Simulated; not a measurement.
# ThSb (rocksalt): the equilibrium volume

Aim: the volume at which the pressure of ThSb (rocksalt) vanishes.

Program: an electronic-structure code. Level of theory: DFT PBE, scalar-relativistic, plane waves, PAW. These are calculated values, not measurements.

## Step 1: Starting point

The structure is cubic, space group Fm-3m (No. 225). Conventional cell: a = 6.511 Å, b = 6.511 Å, c = 6.511 Å, α = 90.00°, β = 90.00°, γ = 90.00°. Around Th (site symmetry m-3m) lie 6 Sb at 3.26 Å. Around Sb (site symmetry m-3m) lie 6 Th at 3.26 Å.

As a file:

```
Th Sb
1.0
     0.00000    3.25548    3.25548
     3.25548    0.00000    3.25548
     3.25548    3.25548    0.00000
Th Sb
1 1
Direct
  0.50000 0.50000 0.50000
  0.00000 0.00000 0.00000
```

## Step 2: The first run

input.yaml

```yaml
crystal:
  lattice:
    - [0.0, 3.2554792523, 3.2554792523]
    - [3.2554792523, 0.0, 3.2554792523]
    - [3.2554792523, 3.2554792523, 0.0]
  atoms:
    - { symbol: Th, position: [0.5, 0.5, 0.5] }
    - { symbol: Sb, position: [0.0, 0.0, 0.0] }
basis:
  ecutwfc: 420
  ecutrho_ratio: 4
kpoints:
  mp_grid: { grid: [6, 6, 6] }
hamiltonian:
  xc: pbe
scf:
  occupations: { method: gaussian, width: 0.05 }
output:
  forces: true
  stress: true
  eigenvalues: true
```

The run is started by

```bash
> dft run input.yaml --threads 8 --pin off --max-ram 12288MiB --backend cpu --events-out ev --progress --plain --runs-dir out
```

The program printed (excerpt; [...] marks lines left out):

```text
Warning: RAYON_NUM_THREADS=8 ignored (pool sized by the plan → 8); use --threads N
[...]
Pseudopotentials: kind: paw
Pseudopotential: Th, paw, valence charge 12, recommended cutoff 420 eV (normal), Th.paw
Pseudopotential: Sb, paw, valence charge 15, recommended cutoff 420 eV (normal), Sb.paw
Functional definition: PBE
[...]
Crystal: 2 atoms, lattice volume = 69.004 Å³
Basis set: ecut = 420 eV, 1363 PW (Γ), exchange–correlation on 64×64×64 points (8 copies of the dense FFT grid, shifted against one another)
Bands: 18, of which v1, the nominal top of the filled ones, is band 14 counted from 1 (13 counted from 0)
Symmetry: 48 space group operations
Space group: Fm-3m (ITA 225), of the structure as read, at distance tolerance 4.1e-5 Å
k-points: 16 of 216
[...]
SCF iter   1: F=—  HF=-19719.912012 eV  |F-HF|=—  |Δ(HF+E_count)|=         —  Δρ=1.24e-3  dr2=9.19e-4  ethr=1.77e-3  ⟨swp⟩=5.6  Hψ=1278  notcnv=0
[...]
SCF iter   7: F=-19719.911091 eV  HF=-19719.911091 eV  |F-HF|=5.00e-8  |Δ(HF+E_count)|=   1.28e-7  Δρ=9.28e-6  dr2=4.21e-8  ethr=3.70e-10  ⟨swp⟩=5.3  Hψ=1023  notcnv=0
[...]
SCF converged after 7 iterations
Free energy (F): -19719.911091 eV
[...]
E sigma→0 (E₀):  -19719.910646 eV
Entropy (-TS):   -0.000890 eV (-0.445 meV/atom)
Fermi energy:    11.761330 eV
[...]
--- Forces (eV/Å), atoms counted from 1 ---
  atom   1  Th     0.00000000     0.00000000     0.00000000
  atom   2  Sb    -0.00000000     0.00000000    -0.00000000
[...]
--- Stress (GPa, compression-positive) ---
       -4.489306       0.000000       0.000000
        0.000000      -4.489306      -0.000000
        0.000000       0.000000      -4.489306
  P = ⅓ Tr σ = -4.4893 GPa (-44.893 kbar)
--- Band table (eV; the first three rows and the last of 16) ---
  k-point 0: bands = ["-28.7688", "-16.8866", "-16.8866", "-16.8511", "-16.8511", "-16.8511", "-6.5389", "-6.5389", "-6.5389", "1.5591", "10.5417", "10.5417", "10.5417", "11.7508", "11.7508", "11.7508", "12.5156", "12.5156"]
[...]
```

It took 0.36 s on 8 threads of Arm Neoverse V2, shared host; peak memory 0.39 GiB.

In short: volume 34.502 Å³/atom, pressure -4.49 GPa, metallic.

## Step 3: Stepping to 33.469 Å³/atom

Changes to input.yaml since step 2:

```diff
@@ -2,5 +2,5 @@
   lattice:
-    - [0.0, 3.2554792523, 3.2554792523]
-    - [3.2554792523, 0.0, 3.2554792523]
-    - [3.2554792523, 3.2554792523, 0.0]
+    - [0.0, 3.2226723244, 3.2226723244]
+    - [3.2226723244, 0.0, 3.2226723244]
+    - [3.2226723244, 3.2226723244, 0.0]
   atoms:
```

The run is started by

```bash
> dft run input.yaml --threads 8 --pin off --max-ram 12288MiB --backend cpu --events-out ev --progress --plain --runs-dir out
```

The program printed (excerpt; [...] marks lines left out):

```text
Warning: RAYON_NUM_THREADS=8 ignored (pool sized by the plan → 8); use --threads N
[...]
[... 4 set-up lines as earlier in the session ...]
[...]
Crystal: 2 atoms, lattice volume = 66.939 Å³
Basis set: ecut = 420 eV, 1363 PW (Γ), exchange–correlation on 64×64×64 points (8 copies of the dense FFT grid, shifted against one another)
Bands: 18, of which v1, the nominal top of the filled ones, is band 14 counted from 1 (13 counted from 0)
[... 2 set-up lines as earlier in the session ...]
k-points: 16 of 216
[...]
SCF iter   1: F=—  HF=-19719.958076 eV  |F-HF|=—  |Δ(HF+E_count)|=         —  Δρ=1.21e-3  dr2=8.26e-4  ethr=1.77e-3  ⟨swp⟩=5.6  Hψ=1278  notcnv=0
[...]
SCF iter   6: F=-19719.956898 eV  HF=-19719.956898 eV  |F-HF|=4.32e-8  |Δ(HF+E_count)|=   5.97e-7  Δρ=9.44e-6  dr2=4.31e-8  ethr=3.70e-10  ⟨swp⟩=4.8  Hψ=1387  notcnv=0
[...]
SCF converged after 6 iterations
Free energy (F): -19719.956898 eV
[...]
E sigma→0 (E₀):  -19719.956450 eV
Entropy (-TS):   -0.000896 eV (-0.448 meV/atom)
Fermi energy:    12.175053 eV
[...]
--- Forces (eV/Å), atoms counted from 1 ---
  atom   1  Th     0.00000000    -0.00000000    -0.00000000
  atom   2  Sb    -0.00000000    -0.00000000    -0.00000000
[...]
--- Stress (GPa, compression-positive) ---
       -2.562080       0.000000       0.000000
        0.000000      -2.562080       0.000000
       -0.000000      -0.000000      -2.562080
  P = ⅓ Tr σ = -2.5621 GPa (-25.621 kbar)
--- Band table (eV; the first three rows and the last of 16) ---
  k-point 0: bands = ["-28.2453", "-16.4654", "-16.4654", "-16.4266", "-16.4266", "-16.4266", "-6.0299", "-6.0299", "-6.0299", "1.8846", "10.9622", "10.9622", "10.9622", "12.1618", "12.1618", "12.1618", "12.9762", "12.9762"]
[...]
```

Run time: 0.33 s. Hardware: 8 threads of Arm Neoverse V2, shared host; peak memory 0.39 GiB.

Read off: volume 33.469 Å³/atom, pressure -2.56 GPa, no gap.

## Step 4: Stepping to 32.322 Å³/atom

Changes to input.yaml since step 3:

```diff
@@ -2,5 +2,5 @@
   lattice:
-    - [0.0, 3.2226723244, 3.2226723244]
-    - [3.2226723244, 0.0, 3.2226723244]
-    - [3.2226723244, 3.2226723244, 0.0]
+    - [0.0, 3.1854306042, 3.1854306042]
+    - [3.1854306042, 0.0, 3.1854306042]
+    - [3.1854306042, 3.1854306042, 0.0]
   atoms:
```

The run is started by

```bash
> dft run input.yaml --threads 8 --pin off --max-ram 12288MiB --backend cpu --events-out ev --progress --plain --runs-dir out
```

The program printed (excerpt; [...] marks lines left out):

```text
Warning: RAYON_NUM_THREADS=8 ignored (pool sized by the plan → 8); use --threads N
[...]
[... 4 set-up lines as earlier in the session ...]
[...]
Crystal: 2 atoms, lattice volume = 64.645 Å³
Basis set: ecut = 420 eV, 1243 PW (Γ), exchange–correlation on 64×64×64 points (8 copies of the dense FFT grid, shifted against one another)
Bands: 18, of which v1, the nominal top of the filled ones, is band 14 counted from 1 (13 counted from 0)
[... 1 set-up line as earlier in the session ...]
Space group: Fm-3m (ITA 225), of the structure as read, at distance tolerance 4.0e-5 Å
k-points: 16 of 216
[...]
SCF iter   1: F=—  HF=-19719.977056 eV  |F-HF|=—  |Δ(HF+E_count)|=         —  Δρ=1.17e-3  dr2=8.25e-4  ethr=1.77e-3  ⟨swp⟩=5.7  Hψ=1283  notcnv=0
[...]
SCF iter   6: F=-19719.975745 eV  HF=-19719.975745 eV  |F-HF|=6.57e-8  |Δ(HF+E_count)|=   6.29e-7  Δρ=1.20e-5  dr2=6.43e-8  ethr=3.70e-10  ⟨swp⟩=4.9  Hψ=1407  notcnv=0
[...]
SCF converged after 6 iterations
Free energy (F): -19719.975745 eV
[...]
E sigma→0 (E₀):  -19719.975290 eV
Entropy (-TS):   -0.000910 eV (-0.455 meV/atom)
Fermi energy:    12.662084 eV
[...]
--- Forces (eV/Å), atoms counted from 1 ---
  atom   1  Th     0.00000000    -0.00000000    -0.00000000
  atom   2  Sb    -0.00000000     0.00000000    -0.00000000
[...]
--- Stress (GPa, compression-positive) ---
        0.011920      -0.000000      -0.000000
       -0.000000       0.011920       0.000000
       -0.000000       0.000000       0.011920
  P = ⅓ Tr σ = 0.0119 GPa (0.119 kbar)
--- Band table (eV; the first three rows and the last of 16) ---
  k-point 0: bands = ["-27.6286", "-15.9700", "-15.9700", "-15.9272", "-15.9272", "-15.9272", "-5.4309", "-5.4309", "-5.4309", "2.2704", "11.4596", "11.4596", "11.4596", "12.6462", "12.6462", "12.6462", "13.5206", "13.5206"]
[...]
```

It took 0.33 s on 8 threads of Arm Neoverse V2, shared host; peak memory 0.39 GiB.

In short: volume 32.322 Å³/atom, pressure 0.01 GPa, no gap.

## Step 5: The volume search in one table

| step | level | mesh | relaxed | volume (Å³/atom) | pressure (GPa) |
| --- | --- | --- | --- | --- | --- |
| 2 | PBE | 6×6×6 | nothing | 34.502 | -4.49 |
| 3 | PBE | 6×6×6 | nothing | 33.469 | -2.56 |
| 4 | PBE | 6×6×6 | nothing | 32.322 | 0.01 |

The cell before and after:

| cell as typed | before | after | change |
| --- | --- | --- | --- |
| a (Å) | 4.604 | 4.505 | -2.2 % |
| b (Å) | 4.604 | 4.505 | -2.2 % |
| c (Å) | 4.604 | 4.505 | -2.2 % |
| volume (Å³/atom) | 34.502 | 32.322 | -6.3 % |
| shortest distance (Å) | 3.255 | 3.185 | -2.2 % |
| space group | Fm-3m | Fm-3m | same |

## Step 6: Outcome

| quantity | value |
| --- | --- |
| volume | 32.322 Å³/atom |
| pressure | 0.01 GPa |
| conventional cell | a = 6.371 Å, b = 6.371 Å, c = 6.371 Å, α = 90.00°, β = 90.00°, γ = 90.00° |
| gap on the mesh | none (metal) |

What this shows: Over the 3 runs shown the cell moved from 34.50 to 32.32 Å³/atom, a change of -6.3 %, where the pressure is zero within 0.01 GPa. Spin–orbit coupling is left out, though the cell holds Th; in elements this heavy it can shift levels and gaps by tenths of an eV.
